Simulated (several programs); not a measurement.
**What each method gives for SiSe2 (1T monolayer)**

A free-standing 1T monolayer of SiSe2, relaxed with r2SCAN in the unnamed code, was computed with several methods. The sheet's in-plane cell has a = 3.492 Å, b = 3.492 Å (γ = 120.0°), and its outermost atoms lie 2.84 Å apart along the normal. Around Si lie 6 Se at 2.47 Å; around Se lie 3 Si at 2.47 Å. The structure was generated, not taken from experiment, and needn't be the ground state; spin polarisation is off.

```
CELL_PARAMETERS angstrom
3.49242 0.00000 0.00000
-1.74621 3.02453 0.00000
0.00000 0.00000 29.36021
ATOMIC_POSITIONS crystal
Si 0.00000 0.00000 0.30654
Se 0.33333 0.66667 0.35492
Se 0.66667 0.33333 0.25816
```
The sheet repeats along a and b alone.

Gaps and times are for a single point on this cell. Times are rough, from shared hosts (AMD EPYC 7R13 Processor; Arm Neoverse V2; NVIDIA H100 80GB HBM3), and each method has its own mesh and cell size. PM6 (MOPAC), PM7 (MOPAC), GFN1-xTB (tblite), GFN2-xTB (tblite) treat a cluster of cells at its zone centre, which samples few k points: where these miss a band edge, the gap comes out too large for that reason alone. Gaps from k meshes are read at a limited set of points (mesh, symmetry points, PBE's band edges), so each method's own least gap may be somewhat smaller. xTB and the PM methods were fitted mostly to molecules, and can miss a solid's gap by electronvolts. Minimal bases can be far off for gaps. Times of the plane-wave ladder aren't listed, since it ran on unlike processors and cards. GLLB-SC's gap includes the derivative discontinuity. d marks a direct gap, i an indirect one (no mark: not told apart), a dash a value that wasn't computed or didn't pass its checks.

```csv
method,kind,gap (eV),atoms computed,processor time
GFN1-xTB (tblite),tight binding,3.65,cluster,–
PM7 (MOPAC),semi-empirical,3.80,cluster,–
GFN2-xTB (tblite),tight binding,1.62,cluster,–
PM6 (MOPAC),semi-empirical,3.76,cluster,–
light PBE (260 eV and a coarse mesh),light plane-wave,0.51 i,3,2.5 s
PBE/single zeta (GPAW),small basis,0.81 i,3,–
LDA,semilocal,0.41 i,3,–
PBE,semilocal,0.51 i,3,–
r2SCAN,semilocal,0.82 i,3,–
PBE+SOC,semilocal,0.51 i,3,–
GLLB-SC (GPAW),model potential,1.24,3,–
LC-ωPBE,hybrid,5.58 i,3,–
HSE06+SOC,hybrid,1.16 i,3,–
PBE0,hybrid,1.83 i,3,–
HSE06,hybrid,1.16 i,3,–
r2SCAN0,hybrid,2.02 i,3,–
```

Against HSE06 (1.16 eV) and with closed or daggered gaps left aside, the nearest gap at the points sampled is that of HSE06+SOC (0.00 eV) and the farthest that of LC-ωPBE (+4.42 eV). HSE06 is only a yardstick of convenience, and nearness to it can be luck.

Only the rows marked +SOC include spin-orbit coupling.
